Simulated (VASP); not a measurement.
HoSe:

```
Ho Se
1.0
     3.45253    0.00000    0.00000
     0.00000    3.45253    0.00000
     0.00000    0.00000    3.45253
Ho Se
1 1
Direct
  0.00000 0.00000 0.00000
  0.50000 0.50000 0.50000
```

The cell comes from a database or a generator and needn't be the stable form of this composition.

* Program: VASP 6.6.1
* Task: relaxation of cell and atoms
* Functional: revPBE
* Dispersion: D3
* Potentials or basis: VASP PAW PBE potentials, release 64 (Ho, Se)
* Cutoff: 600 eV
* k mesh: 6 × 6 × 6
* Occupations: fermi-dirac, width 0.05 eV
* Spin: collinear spin, ferromagnetic start
* Starting moments: [4.0, 0.0] μB

At the start: pressure 8.1 GPa; volume 20.58 Å³/atom.

Problem. Where does the relaxation end?

Solution. Over 5 steps the energy falls by 56.1 meV/atom and the volume is 23.09 Å³/atom (+12.2 %); space group Pm-3m (No. 221, to 0.05 Å); moment 3.28 μB per cell.

Step by step:
```
step  energy change (eV)  largest force (eV/Å)  pressure (GPa)  volume (Å³)
   1              0.0000                0.0000            8.08        41.15
   2             -0.1037                0.0000           -1.77        47.65
   3             -0.1122                0.0000            0.38        46.05
   4             -0.1121                0.0000           -0.44        46.32
   5             -0.1122                0.0000           -0.08        46.18
```

Final structure:
```
Ho Se
1.0
     3.58761    0.00000    0.00000
     0.00000    3.58761    0.00000
     0.00000    0.00000    3.58761
Ho Se
1 1
Cartesian
  0.0000 0.0000 0.0000
  1.7938 1.7938 1.7938
```

Caveat: the magnetic or orbital state may not be the lowest; the PAW data sets were made with another functional, which shifts forces and pressure a little; without U or exact exchange the f levels are misplaced, which can close gaps and shift moments and volumes; pairwise dispersion overbinds metals, which lowers pressure and volume.

Time and hardware: the revPBE+D3 cell relaxation behind this (2 atoms in its input) took 3.4 min of wall time on one MPI rank of Intel Xeon 6975P-C (Granite Rapids). Command: `mpirun -np 1 vasp_std > vasp.out`. The host was shared with other jobs, which can slow a run.
